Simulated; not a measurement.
All numbers below come from DFT PBE, scalar-relativistic, plane waves, PAW. All cells share a 420 eV cutoff and Γ-centred k meshes spaced about 0.3 Å⁻¹ or finer (0.25 for metals, 2π included). No spin polarisation in the final relaxations.

Temperature and zero-point effects are left out. All come from trial cells, and lower structures may exist.

Question: Which of these relaxed structures of Li₂HfTe₃W is the lowest in energy?
A.

Space group R3m:H (No. 160). a = 4.284 Å, b = 4.284 Å, c = 32.722 Å, α = 90.00°, β = 90.00°, γ = 120.00°
```json
{"atom": "Li", "site": "3a", "symmetry": "3m", "x": "0.6667", "y": "0.3333", "z": "0.2279"}
{"atom": "Li", "site": "3a", "symmetry": "3m", "x": "0.6667", "y": "0.3333", "z": "0.0098"}
{"atom": "Hf", "site": "3a", "symmetry": "3m", "x": "0.0000", "y": "0.0000", "z": "0.0944"}
{"atom": "Te", "site": "3a", "symmetry": "3m", "x": "0.3333", "y": "0.6667", "z": "0.2638"}
{"atom": "Te", "site": "3a", "symmetry": "3m", "x": "0.3333", "y": "0.6667", "z": "0.0422"}
{"atom": "Te", "site": "3a", "symmetry": "3m", "x": "0.6667", "y": "0.3333", "z": "0.1428"}
{"atom": "W", "site": "3a", "symmetry": "3m", "x": "0.0000", "y": "0.0000", "z": "0.2905"}
```

B.

Space group P31m (No. 157). a = 7.802 Å, b = 7.802 Å, c = 5.082 Å, α = 90.00°, β = 90.00°, γ = 120.00°
```tsv
atom	site	symmetry	x	y	z
Li	2b	3..	0.3333	0.6667	0.6832
Hf	1a	3.m	0.0000	0.0000	0.2440
Te	3c	..m	0.3179	0.0000	0.5451
W	1a	3.m	0.0000	0.0000	0.7558
```

Answer: A. It has space group R3m (No. 160); the next, B, with space group P31m (No. 157), lies 149 meV/atom higher. Counting Te atoms around Hf, Li and W (those within 1.25 times the shortest such distance or 1.15 times the sum of covalent radii), the lowest has Li 4, Hf 6, W 4 and the next has Li 3, Hf 3, W 3.

These runs have no spin–orbit coupling, which can matter for Hf, Te and W. Cells relaxed within their symmetry can be saddle points. Some structure types and database cells were kept out of the candidates from the start, so a known form may be missing.

Run times: 4 of the runs behind this (PBE cell relaxation; inputs of 7 atoms) took 2.9 to 23 min of wall time each, on one thread of Arm Neoverse V1. Launch command: `dft run input.yaml --threads 1 --pin off --max-ram 2560MiB --backend cpu --events-out ev --progress --plain --runs-dir out`. The hosts were shared, and the program was a development build.
